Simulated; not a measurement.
The elements of this relaxed trial crystal are hidden behind letters.

```
lattice vectors (Å)
   3.4604    1.9978    4.7378
  -3.4604    1.9978    4.7378
   0.0000   -3.9957    4.7378
fractional positions
X 0.0000 0.0000 0.0000
X 0.5000 0.5000 0.5000
Z 0.6917 0.6917 0.6917
Z 0.3083 0.3083 0.3083
Q 0.5000 0.5000 0.0000
Q 0.0000 0.5000 0.5000
Q 0.5000 0.0000 0.5000
```

Level of theory: DFT PBE, scalar-relativistic, plane waves, PAW. The final run on the 7-atom cell used 420 eV, a Γ-centred 6×6×6 mesh, 0.01 eV smearing and no spin polarisation.

```
Space group                              : R-3m (No. 166)
Conventional cell                        : a = 6.921 Å, c = 14.213 Å
Volume per atom                          : 28.07 Å³
Density                                  : 2.14 g/cm³
Formation energy                         : −0.26 eV/atom
Gap on the 6×6×6 mesh of the 7-atom cell : 0 eV (the bands meet within 0.015 eV)
```

Energies are uncorrected and count from the elements' standard states at the same level.

Q: X is an s-block element of period 3, Z is a d-block element of period 4 and Q is a p-block element of period 3. Which elements are they?

A: X = Na, Z = Fe, Q = S, so the formula is Na2Fe2S3. Density times volume gives a mean mass of 2.14 × 28.07/1.6605 = 36.2 u per atom, and this set has 36.3 u. Na on its first site is surrounded by 6 S at 3.46 Å; Fe is surrounded by 3 S at 2.03 Å and 1 Na at 2.73 Å; around S lie 2 Fe at 2.03 Å, 2 Na at 3.10 Å, 2 Na at 3.46 Å and 4 S at 3.46 Å; 1 more site not described. Other sets within the hints have nearly the same mass, so mass alone doesn't settle it; this one was computed.

The zero gap may come from the functional, which often closes small gaps, or the cell may be a true semimetal. No Hubbard U is applied to the 3d shell of Fe. Trial moments died out on the coarse mesh, so the last step has no spin; another magnetic start might hold. Symmetry constrained the relaxation, so the result can be a saddle point. Another cell of the same search, in P-3m1, lies 153 meV/atom lower, so this cell isn't the stable form at this level.

Timing: 3 of the runs behind this (PBE cell relaxation; inputs of 7 atoms) needed 85 s to 4.4 min of wall time each, on one thread of Arm Neoverse V1. Launch command: `dft run input.yaml --threads 1 --pin off --max-ram 2560MiB --backend cpu --events-out ev --progress --plain --runs-dir out`. The hosts were shared with other jobs. The program was a development build.
